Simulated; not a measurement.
# RbLaS₂ from a semilocal functional to hybrids

```cif
data_structure
_symmetry_space_group_name_H-M 'R-3m:H'
_symmetry_Int_Tables_number 166
_cell_length_a 4.3039
_cell_length_b 4.3039
_cell_length_c 22.8461
_cell_angle_alpha 90.000
_cell_angle_beta 90.000
_cell_angle_gamma 120.000
_cell_volume 366.49
loop_
_atom_site_label
_atom_site_type_symbol
_atom_site_symmetry_multiplicity
_atom_site_Wyckoff_symbol
_atom_site_fract_x
_atom_site_fract_y
_atom_site_fract_z
_atom_site_occupancy
Rb1 Rb 3 b 0.66667 0.33333 0.83333 1
La1 La 3 a 0.00000 0.00000 0.00000 1
S1 S 6 c 0.33333 0.66667 0.93357 1
```

All runs: unnamed code, plane waves and PAW, scalar-relativistic (no spin–orbit coupling), 4×4×4 k-mesh, Gaussian smearing of 0.05 eV, no spin polarisation. Semilocal reference PBE: gap 2.65 eV, pressure 0.8 GPa. The hybrids carry no U.

Problem. What gap and pressure does r2SCAN0-type hybrid with an exact-exchange fraction taken as 1/ε∞ give at this geometry?

Solution. Gap 4.31 eV, pressure 0.4 GPa.

Problem. And the other functionals?

Solution. 
```json
{"functional": "r2SCANh", "gap": "3.55 eV", "pressure (GPa)": "0.5", "cutoff (eV)": "500", "core-seconds": "250"}
{"functional": "PBE0-type hybrid with an exact-exchange fraction taken as 1/ε∞", "gap": "3.98 eV", "pressure (GPa)": "0.4", "cutoff (eV)": "420", "core-seconds": "330"}
{"functional": "PBE0 + D4", "gap": "4.20 eV", "pressure (GPa)": "-0.9", "cutoff (eV)": "420", "core-seconds": "150"}
{"functional": "PBE0", "gap": "4.20 eV", "pressure (GPa)": "0.3", "cutoff (eV)": "420", "core-seconds": "150"}
{"functional": "r2SCAN0-type hybrid with an exact-exchange fraction taken as 1/ε∞", "gap": "4.31 eV", "pressure (GPa)": "0.4", "cutoff (eV)": "500", "core-seconds": "820"}
{"functional": "HSE06-type hybrid with an exact-exchange fraction of 0.45 and a screening parameter of 0.1 Å⁻¹", "gap": "4.85 eV", "pressure (GPa)": "-0.1", "cutoff (eV)": "420", "core-seconds": "180"}
{"functional": "CAM-B3LYP", "gap": "6.33 eV", "pressure (GPa)": "1.3", "cutoff (eV)": "420", "core-seconds": "210"}
{"functional": "LC-wPBE", "gap": "8.40 eV", "pressure (GPa)": "-0.1", "cutoff (eV)": "420", "core-seconds": "230"}
```

In the PBE0 form the gap grows almost linearly with the exact-exchange fraction, by 0.62 eV for each tenth. The dielectric-dependent PBE0 form takes the fraction 0.215 = 1/ε∞, that is ε∞ = 4.7. On shared hosts the hybrid runs at the reference's cutoff took roughly 23 to 52 times the core time of the semilocal one on the same mesh, with some more bands.

Caveats: core times come from shared hosts and scatter; functionals with much or all of the long-range exchange (Hartree–Fock, LC-wPBE, CAM-B3LYP) overshoot the gaps of most solids, bar the widest; gaps are read on a coarse mesh; stress loosely converged.

Hardware for the timed runs behind this: 4 threads of Arm Neoverse N1. The machines were shared, and the program was a development build.
